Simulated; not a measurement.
Theory: DFT PBE, scalar-relativistic, plane waves, PAW. Settings: cutoff 420 eV, Γ-centred meshes spaced at most about 0.3 Å⁻¹, and about 0.25 Å⁻¹ or finer for metals (2π included), Gaussian smearing. Spin is collinear.

Each guess is relaxed in cell and atoms at zero pressure, on a coarse mesh first where it starts far from rest and then on a converged one. The steps can't lower the symmetry of the start, but it can rise. Energies are static (0 K, no zero-point motion).

Two unrelaxed guesses for TaCoS3:

A. (collinear spin from parallel moments)

```xyz
5
Lattice="4.7718 0.0000 0.0000 0.0000 4.7718 0.0000 0.0000 0.0000 4.7718" Properties=species:S:1:pos:R:3 pbc="T T T"
Ta    0.0000    0.0000    0.0000
Co    2.3859    2.3859    2.3859
S     2.3859    0.0000    0.0000
S     0.0000    2.3859    0.0000
S     0.0000    0.0000    2.3859
```

B. (collinear spin from parallel moments)

```xyz
5
Lattice="4.4490 0.0000 0.0000 -2.2245 3.8530 0.0000 0.0000 0.0000 5.5770" Properties=species:S:1:pos:R:3 pbc="T T T"
Ta    0.0000    0.0000    2.7885
Co    0.0000    0.0000    0.0000
S     2.2521    0.0000    2.7885
S    -1.1261    1.9504    2.7885
S     1.0984    1.9026    2.7885
```

Question: Which guess leads to the lower structure, and by how much?

Answer: A ends lower, by 0.50 eV/atom. A: Pm-3m at 21.7 Å³/atom → Pm-3m (cubic perovskite type) at 21.8 Å³/atom; B: P-62m at 19.1 Å³/atom → P6/mmm at 22.4 Å³/atom. Counting S atoms around Co and Ta (those within 1.25 times the shortest such distance or 1.15 times the sum of covalent radii; the shortest distance is added where it is long for a bond), the end of A has Ta 6, Co 12 from 3.4 Å and the end of B has Ta 6, Co 12 from 3.5 Å. End of A. Conventional cell: a = 4.780 Å. Ta is surrounded by 6 S at 2.39 Å; Co has 12 S at 3.38 Å (long contacts); S has 2 Ta at 2.39 Å, 4 Co at 3.38 Å and 8 S at 3.38 Å. End of B. Conventional cell: a = 5.164 Å, c = 4.842 Å. Ta has 2 Co at 2.42 Å and 6 S at 2.58 Å; around Co lie 2 Ta at 2.42 Å; around S lie 4 S at 2.58 Å and 2 Ta at 2.58 Å.

Ends held by symmetry can be saddle points. Even the lowest of the cells shown lies +0.23 eV/atom against the elements. These runs have no spin–orbit coupling, which can matter for Ta. No Hubbard U is applied to the 3d shell of Co. Another magnetic order may lie lower. Some candidate types were left out of the draw beforehand, so a known form may be missing.
